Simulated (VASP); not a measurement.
# AgI in VASP: notebook, part 2 of 2

VASP 6.6.1.

## (3) Single point, PBE (species swapped into a sheet of the MnAs type)

INCAR reads:

```
PREC = Accurate
ENCUT = 520
EDIFF = 1E-7
ISMEAR = 0
SIGMA = 0.02
LREAL = False
LASPH = True
NELM = 100
ALGO = Fast
ISIF = 2
LWAVE = False
LCHARG = False
LDIPOL = True
IDIPOL = 3
DIPOL = 0.5 0.5 0.299
GGA = PE
NBANDS = 26
```

KPOINTS reads:

```
regular mesh
0
Gamma
  6 6 1
```

POSCAR reads:

```
AgI
1.0
    4.5345895331      0.0000000000      0.0000000000
    0.0000000000      4.5345895331      0.0000000000
    0.0000000000      0.0000000000     30.0816378400
Ag I
2 2
Direct
    0.5000000000      0.5000000000      0.2991858371
    0.0000000000      0.0000000000      0.2991858371
    0.0000000000      0.5000000000      0.3601947808
    0.5000000000      0.0000000000      0.2381768935
```

Potentials or basis: VASP PAW PBE potentials, release 64 (Ag, I).

Run with:

```
cat potpaw_PBE.64/Ag/POTCAR potpaw_PBE.64/I/POTCAR > POTCAR
mpirun -np 1 vasp_std > vasp.out
```

OUTCAR:

```text
PREC = Accurate
   ENCUT = 520
   EDIFF = 1E-7
   ISMEAR = 0
   LREAL = False
   LASPH = True
   NELM = 100
   ISIF = 2
   GGA = PE

 ion  position               nearest neighbor table
   1  0.500  0.500  0.299-   4 2.92   4 2.92   3 2.92   3 2.92   2 3.21   2 3.21   2 3.21   2 3.21

   2  0.000  0.000  0.299-   4 2.92   4 2.92   3 2.92   3 2.92   1 3.21   1 3.21   1 3.21   1 3.21

   3  0.000  0.500  0.360-   1 2.92   2 2.92   2 2.92   1 2.92
   4  0.500  0.000  0.238-   1 2.92   2 2.92   1 2.92   2 2.92

  LATTYP: Found a simple tetragonal cell.
 ALAT       =     4.5345895331
 C/A-ratio  =     6.6338171560

  Lattice vectors:

 A1 = (   4.5345895331,   0.0000000000,   0.0000000000)
 A2 = (   0.0000000000,   4.5345895331,   0.0000000000)
 A3 = (   0.0000000000,   0.0000000000,  30.0816378400)

Analysis of symmetry for initial positions (statically):
=====================================================================
 Subroutine PRICEL returns:
 Original cell was already a primitive cell.

 Routine SETGRP: Setting up the symmetry group for a
 simple tetragonal supercell.

 Subroutine GETGRP returns: Found 16 space group operations
 (whereof  4 operations were pure point group operations)
 out of a pool of 16 trial point group operations.

The static configuration has the point symmetry C_2v.
 The point group associated with its full space group is D_4h.

Analysis of symmetry for dynamics (positions and initial velocities):
=====================================================================
 Subroutine PRICEL returns:
 Original cell was already a primitive cell.

 Routine SETGRP: Setting up the symmetry group for a
 simple tetragonal supercell.

 Subroutine GETGRP returns: Found 16 space group operations
 (whereof  4 operations were pure point group operations)
 out of a pool of 16 trial point group operations.

The dynamic configuration has the point symmetry C_2v.
 The point group associated with its full space group is D_4h.

 Subroutine INISYM returns: Found 16 space group operations
 (whereof  4 operations are pure point group operations),
 and found     1 'primitive' translations

----------------------------------------------------------------------------------------

                                     Primitive cell

  volume of cell :     618.5537

  direct lattice vectors                    reciprocal lattice vectors
     4.534589533  0.000000000  0.000000000     0.220527127  0.000000000  0.000000000
     0.000000000  4.534589533  0.000000000     0.000000000  0.220527127  0.000000000
     0.000000000  0.000000000 30.081637840     0.000000000  0.000000000  0.033242871

  length of vectors
     4.534589533  4.534589533 30.081637840     0.220527127  0.220527127  0.033242871

  position of ions in fractional coordinates (direct lattice)
     0.500000000  0.500000000  0.299185837
     0.000000000  0.000000000  0.299185837
     0.000000000  0.500000000  0.360194781
     0.500000000  0.000000000  0.238176893

  ion indices of the primitive-cell ions
   primitive index   ion index
                 1           1
                 2           2
                 3           3
                 4           4

----------------------------------------------------------------------------------------

 KPOINTS: regular mesh

Automatic generation of k-mesh.
[... 34 lines left out ...]
   number of dos      NEDOS =    301   number of ions     NIONS =      4
   total plane-waves  NPLWV = 290304
   dimension x,y,z NGX =    36 NGY =   36 NGZ =  224
   dimension x,y,z NGXF=    72 NGYF=   72 NGZF=  448
   ions per type =               2   2
   NGX,Y,Z   is equivalent  to a cutoff of  13.20, 13.20, 12.38 a.u.
   NGXF,Y,Z  is equivalent  to a cutoff of  26.40, 26.40, 24.76 a.u.
 SYSTEM =  unknown system
   PREC   = accura    normal or accurate (medium, high low for compatibility)
   ISTART =      0    job   : 0-new  1-cont  2-samecut
   ICHARG =      2    charge: 1-file 2-atom 10-const
   ISPIN  =      1    spin polarized calculation?
   LNONCOLLINEAR =      F non collinear calculations
   LSORBIT =      F    spin-orbit coupling
   LASPH  =      T    aspherical Exc in radial PAW
   ENCUT  =  520.0 eV  38.22 Ry    6.18 a.u.   8.43  8.43 55.93*2*pi/ulx,y,z
   NELM   =    100;   NELMIN=  2; NELMDL= -5     # of ELM steps
   EDIFF  = 0.1E-06   stopping-criterion for ELM
   LREAL  =      F    real-space projection
   EDIFFG = 0.1E-05   stopping-criterion for IOM
   NSW    =      0    number of steps for IOM
   IBRION =     -1    ionic relax: 0-MD 1-quasi-New 2-CG
   NFREE  =      0    steps in history (QN), initial steepest desc. (CG)
   ISIF   =      2    stress and relaxation
   ISYM   =      2    0-nonsym 1-usesym 2-fastsym
   POTIM  = 0.5000    time-step for ionic-motion
   TEBEG  =    0.0;   TEEND  =   0.0 temperature during run
   PSTRESS=    0.0 pullay stress
   NELECT =      36.0000    total number of electrons
   NUPDOWN=      -1.0000    fix difference up-down
   EMIN   =  10.00;   EMAX   =-10.00  energy-range for DOS
   EFERMI =   0.00;   METHOD = LEGACY
   ISMEAR =     0;   SIGMA  =   0.02  broadening in eV -4-tet -1-fermi 0-gaus
   EFERMI_NEDOS =   21; number of points for ismear=-14 and -15
   IALGO  =     68    algorithm
   IMIX   =      4    mixing-type and parameters
     AMIX     =   0.40;   BMIX     =  1.00
     AMIX_MAG =   1.60;   BMIX_MAG =  1.00
  volume/ion in A,a.u.               =     154.64      1043.55
  Fermi-wavevector in a.u.,A,eV,Ry     =   0.634429  1.198897  5.476351  0.402500
  Thomas-Fermi vector in A             =   1.698422
   LORBIT       =      0    0 simple, 1 ext, 2 COOP (PROOUT), +10 PAW based schemes
   GGA     = PE    functional components
   LHFCALC =     F    Hartree Fock is set to
   AEXX    =    0.0000 exact exchange contribution
   IVDW    =     0    specifies the selected vdW correction
   LEPSILON=     F    determine dielectric tensor
   LRPA    =     F    only Hartree local field effects (RPA)
 non-spin polarized calculation
 RMM-DIIS sequential band-by-band and
 Gauss-broadening in eV      SIGMA  =   0.02
  energy-cutoff  :      520.00
  volume of cell :      618.55
 maximum number of plane-waves:     16709
 NGX is ok and might be reduce to    36
   NGX = 17   NGY = 17   NGZ =111

 dipolmoment           0.000000      0.000000     -0.000003 electrons x Angstroem

 number of electron      35.9999991 magnetization

 dipolmoment           0.000000      0.000000      0.000001 electrons x Angstroem

 Free energy of the ion-electron system (eV)
  ---------------------------------------------------
  ext. energy  EPLUGINS =         0.00000000
  ---------------------------------------------------
  free energy    TOTEN  =        -9.48501246 eV

  energy without entropy =       -9.48501246  energy(sigma->0) =       -9.48501246

 E-fermi :  -3.7904     XC(G=0):  -2.1903

 val. band max:       -3.8757120882   @ k =   0.0000   0.0000   0.0000
 cond. band min:      -1.6974234157   @ k =   0.0000   0.0000   0.0000
 fundamental gap:      2.1782886725
 Fermi energy:        -3.7903826556

 k-point     1 :       0.0000    0.0000    0.0000
  band No.  band energies     occupation
      1     -16.0390      2.00000
      2     -15.8360      2.00000
      3      -8.1078      2.00000
      4      -7.9355      2.00000
      5      -7.7122      2.00000
      6      -7.7122      2.00000
[... 279 lines left out ...]
     25       3.6955      0.00000
     26       3.6955      0.00000

------------------------ aborting loop because EDIFF is reached ----------------------------------------

 vacuum level on the upper side and lower side of the slab       (xc-potential included)        -0.010        -0.011

  FORCE on cell =-STRESS in cart. coord.  units (eV):
  Direction    XX          YY          ZZ          XY          YZ          ZX
  --------------------------------------------------------------------------------------
  -------------------------------------------------------------------------------------
  Total       -0.0855663     -0.0855663     -0.0725120      0.0000000     -0.0000000      0.0000000
  in kB       -0.2216339     -0.2216339     -0.1878205      0.0000000     -0.0000000      0.0000000
  external PRESSURE =      -0.2103627 kB  Pullay stress =       0.0000000 kB

 VOLUME and BASIS-vectors are now :
 -----------------------------------------------------------------------------
  energy-cutoff  :      520.00
  volume of cell :      618.55
      direct lattice vectors                 reciprocal lattice vectors
     4.534589533  0.000000000  0.000000000     0.220527127  0.000000000  0.000000000
     0.000000000  4.534589533  0.000000000     0.000000000  0.220527127  0.000000000
     0.000000000  0.000000000 30.081637840     0.000000000  0.000000000  0.033242871

 POSITION                                       TOTAL-FORCE (eV/Angst)
 -----------------------------------------------------------------------------------
      2.26729      2.26729      9.00000         0.000000      0.000000      0.000000
      0.00000      0.00000      9.00000        -0.000000     -0.000000     -0.000000
      0.00000      2.26729     10.83525         0.000000     -0.000000     -0.014632
      2.26729      0.00000      7.16475         0.000000     -0.000000      0.014632
 -----------------------------------------------------------------------------------
    total drift:                                0.000000      0.000000     -0.000013

  FREE ENERGIE OF THE ION-ELECTRON SYSTEM (eV)
  ---------------------------------------------------
  free  energy   TOTEN  =        -9.4850124612 eV

  energy  without entropy=       -9.4850124612  energy(sigma->0) =       -9.48501246

 vacuum level on the upper side and lower side of the slab         1.862         1.862
```

OSZICAR:

```text
N       E                     dE             d eps       ncg     rms          rms(c)
DAV:   1     0.264880385143E+03    0.26488E+03   -0.10796E+04   520   0.960E+02
DAV:   2     0.172408329650E+02   -0.24764E+03   -0.23501E+03   808   0.179E+02
DAV:   3    -0.901733980656E+01   -0.26258E+02   -0.25944E+02   582   0.637E+01
[... 16 lines left out ...]
RMM:  20    -0.948501090347E+01   -0.74378E-06   -0.23673E-08   368   0.481E-04    0.121E-04
RMM:  21    -0.948501187379E+01   -0.97032E-06   -0.20875E-08   361   0.467E-04    0.173E-04
RMM:  22    -0.948501210792E+01   -0.23412E-06   -0.24279E-09   275   0.336E-04    0.320E-05
RMM:  23    -0.948501237845E+01   -0.27054E-06   -0.23572E-09   290   0.344E-04    0.179E-05
RMM:  24    -0.948501246119E+01   -0.82739E-07   -0.14537E-09   269   0.332E-04
   1 F= -.94850125E+01 E0= -.94850125E+01  d E =-.779504E-11
```

stdout:

```text
POSCAR found type information on POSCAR AgI
 POSCAR found :  2 types and       4 ions
 scaLAPACK will be used
 LDA part: xc-table for (Slater+PW92), standard interpolation
 POSCAR, INCAR and KPOINTS ok, starting setup
 FFT: planning ... GRIDC
 FFT: planning ... GRID_SOFT
 FFT: planning ... GRID
 WAVECAR not read
 entering main loop
```

Wall time 3.5 min (1 thread of Intel Xeon Platinum 8488C (Sapphire Rapids), shared host); peak memory 0.64 GiB.

Results:

```yaml
Free_energy: -9.4850 eV
Largest_force: 0.015 eV/Å
Band_gap_on_the_k_mesh: 2.18 eV, direct
```

Forces on the atoms (eV/Å):
```
Ag   0.000  0.000  0.000
Ag   0.000  0.000  0.000
I    0.000  0.000 -0.015
I    0.000  0.000  0.015
```

Caveat: spin-orbit coupling is left out, which moves the levels of the heavy elements.
